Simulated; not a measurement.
Te2Mo: molecular dynamics

input.yaml:

```yaml
crystal:
  lattice:
    - [6.235896, 0.0, 0.0]
    - [0.0, 3.470343, 0.0]
    - [0.0, 0.0, 13.966739]
  atoms:
    - { symbol: Mo, position: [0.5414, 0.0, 0.9851] }
    - { symbol: Mo, position: [0.4586, 0.5, 0.4851] }
    - { symbol: Mo, position: [0.9005, 0.5, 0.0] }
    - { symbol: Mo, position: [0.0995, 0.0, 0.5] }
    - { symbol: Te, position: [0.2941, 0.5, 0.0965] }
    - { symbol: Te, position: [0.7059, 0.0, 0.5965] }
    - { symbol: Te, position: [0.3559, 0.0, 0.3449] }
    - { symbol: Te, position: [0.6441, 0.5, 0.8449] }
    - { symbol: Te, position: [0.8517, 0.5, 0.3893] }
    - { symbol: Te, position: [0.1483, 0.0, 0.8893] }
    - { symbol: Te, position: [0.8002, 0.0, 0.14] }
    - { symbol: Te, position: [0.1998, 0.5, 0.64] }
kpoints:
  mp_grid: { grid: [3, 4, 1] }
magnetization:
  spin_polarized: false
scf:
  occupations: { method: fermi_dirac, width: 0.05 }
  max_iter: 100
hamiltonian:
  pseudopotentials: { kind: paw }
  xc: pbe
basis:
  ecutwfc: 420
md:
  timestep: 0.5
  n_steps: 8
  ensemble: nvt_langevin
  temperature: 100.0
  Initial_velocities: maxwell_boltzmann
  seed: 132754
```

The command:

```bash
dft run input.yaml --threads 2 --pin off --max-ram 2560MiB --backend cpu --events-out ev --progress --plain --runs-dir out
```

Origin of the cell: a known structure type with other elements, at an estimated volume, so it need not be a known compound.

Output (shortened):

```
Error: YAML parse error: error: line 36 column 3: unknown field `Initial_velocities`, expected one of timestep, n_steps, ensemble, temperature, temperature_schedule, friction, pressure, stress_2d, fix_cell, beads, quantum_up_to, nose_hoover, initial_velocities, initial_site_velocities, seed, constraints, density_extrapolation, masses
  --> <input>:36:3
   |
34 |   ensemble: nvt_langevin
35 |   temperature: 100.0
36 |   Initial_velocities: maxwell_boltzmann
   |   ^ unknown field `Initial_velocities`, expected one of timestep, n_steps, ensemble, temperature, temperature_schedule, friction, pressure, stress_2d, fix_cell, beads, quantum_up_to, nose_hoover, initial_velocities, initial_site_velocities, seed, constraints, density_extrapolation, masses
37 |   seed: 132754
38 | checkpoint: { write: ck, compress: false, write_wavefunctions: fals…
   |
```

The program refused the input.

The input was spoiled on purpose: a misspelt key.

The run behind this (12 atoms in its input) lasted 0.03 s of wall time on 2 threads of AMD EPYC 7R13 (Zen 3). The host was shared with other jobs. The program was a development build.
